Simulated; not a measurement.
input.yaml

```yaml
crystal:
  lattice:
    - [2.6837561437, 0.0, 0.0]
    - [0.0, 2.6837561437, 0.0]
    - [0.0, 0.0, 2.6837561437]
  atoms:
    - { symbol: Ta, position: [0.0, 0.0, 0.0] }
hamiltonian:
  xc: lda
  pseudopotentials:
    kind: paw
    paw:
      Ta: "pseudopotentials/Ta.paw"
basis:
  ecutwfc: 420
  fft_grid_basis: typed
kpoints:
  mp_grid: { grid: [13, 13, 13], shift: [0, 0, 0] }
magnetization:
  spin_polarized: false
scf:
  occupations: { method: fermi_dirac, width: 0.1 }
  lower_state_search: "off"
output:
  stress: true
```

and its output:

```
Warning: the record states the generating functional pbe (its physics header spells it `PBE`), which answers neither for hamiltonian.xc's functional nor for the lda family's — results may be inconsistent (PPs are generated against a specific XC)
Engine: dft, x86_64-unknown-linux-gnu
Pseudopotentials: kind: paw
Pseudopotential: Ta, paw, valence charge 13, recommended cutoff 420 eV (normal) 
Functional definition: SPW92
  exchange = slater_x
  correlation = pw_c
Crystal: 1 atoms, lattice volume = 19.330 Å³
Basis set: ecut = 420 eV, 389 PW (Γ)
Bands: 11, of which v1, the nominal top of the filled ones, is band 7 counted from 1 (6 counted from 0)
Symmetry: 48 space group operations
Space group: Pm-3m (ITA 221), of the structure as read, at distance tolerance 2.7e-5 Å
k-points: 84 of 2197
Non-local potential: Ta, projectors of the file, l = 0: 3, l = 1: 2, l = 2: 2, l = 3: 1
PAW form: soft (Blöchl's): semilocal exchange-correlation on the pseudo side does not see the compensation charge
PAW frozen core: Ta, regenerated for the run's functional, and the local potential with it (the file was generated under x = pbe(κ = 0.804, μ = 0.2195149727645171), c = pbe(β = 0.06672455060314922))
PAW one-centre angular grid: Ta, 590 points (default); XC on 64 Gauss nodes
Initial density: superposition of atomic densities (neutral atoms: chi_scale 0, normalization atom), corrected by the library's trained network
Initial wavefunctions: pseudopotential atomic-orbital guess
Functional: x = slater, c = lda
SCF iter   1: F=—  HF=-9681.498521 eV  |F-HF|=—  |Δ(HF+E_count)|=         —  Δρ=6.16e-3  dr2=9.07e-3  ethr=1.77e-3  ⟨swp⟩=5.1  Hψ=5359  notcnv=0
SCF iter   2: F=—  HF=-9681.496259 eV  |F-HF|=—  |Δ(HF+E_count)|=   2.26e-3  Δρ=3.86e-3  dr2=3.67e-3  ethr=6.97e-5  ⟨swp⟩=1.0  Hψ=1596  notcnv=0
SCF iter   3: F=—  HF=-9681.495030 eV  |F-HF|=—  |Δ(HF+E_count)|=   1.23e-3  Δρ=3.74e-4  dr2=2.14e-5  ethr=2.82e-5  ⟨swp⟩=2.1  Hψ=1100  notcnv=0
SCF iter   4: F=—  HF=-9681.495020 eV  |F-HF|=—  |Δ(HF+E_count)|=   9.74e-6  Δρ=5.63e-5  dr2=2.31e-7  ethr=1.65e-7  ⟨swp⟩=2.2  Hψ=1230  notcnv=0
iter 5 did not close the SCF: its close was put off for the readings that it lacked (scf_convergence_deferred on its scf_iter line)
SCF iter   5: F=-9681.495020 eV  HF=-9681.495020 eV  |F-HF|=1.38e-8  |Δ(HF+E_count)|=   2.07e-8  Δρ=9.09e-6  dr2=1.73e-8  ethr=1.78e-9  ⟨swp⟩=2.3  Hψ=1406  notcnv=0
SCF iter   6: F=-9681.495020 eV  HF=-9681.495020 eV  |F-HF|=1.16e-10  |Δ(HF+E_count)|=   7.08e-9  Δρ=1.93e-6  dr2=2.64e-10  ethr=1.33e-10  ⟨swp⟩=2.0  Hψ=3103  notcnv=0
SCF 1 converged in 6 iterations: F = -9681.495020 eV  dr2 = 2.64e-10
SCF converged after 6 iterations
Free energy (F): -9681.495020 eV
Harris-Foulkes:  -9681.495020 eV  (|F-HF|=1.16e-10)
Internal energy: -9681.466391 eV  (E = F + TS)
E sigma→0 (E₀):  -9681.480705 eV
Entropy (-TS):   -0.028629 eV (-28.629 meV/atom)
Fermi energy:    16.881982 eV
--- Per-component energies (eV) ---
  E_band       = -128.008898
  E_kinetic    = 366.668331
  E_local      = -642.134625  (includes V_loc(G=0)·N_el)
  E_nonlocal   = 22.310662
  E_hartree    = 223.476123
  E_xc         = -216.439467
  E_vxc        = -203.560695  (∫ρ·V_xc dr)
  E_paw        = -8149.223365  (= ΣΔE_a)
  E_vpaw       = -118.245118  (= ΣTr[D̂ρ^β])
  E_aug_tail   = 0.000159  (compensation charges beyond the density's cutoff)
  E_ewald      = -1286.383110
  E_core_change = 0.258903  (= ΣΔE_core)
  E_smearing   = -0.028629  (= −TS)
  E_closure    = 0.000000  (closes the sum)
  Σ components = -9681.495020   (vs F -9681.495020, Δ=0.00e0)
--- Stress (GPa, compression-positive) ---
       -0.234738      -0.000000       0.000000
       -0.000000      -0.234738       0.000000
        0.000000       0.000000      -0.234738
  P = ⅓ Tr σ = -0.2347 GPa (-2.347 kbar)
```

Timing: the run behind this took 0.75 s of wall time on 2 threads (processor not recorded). The program was a development build.
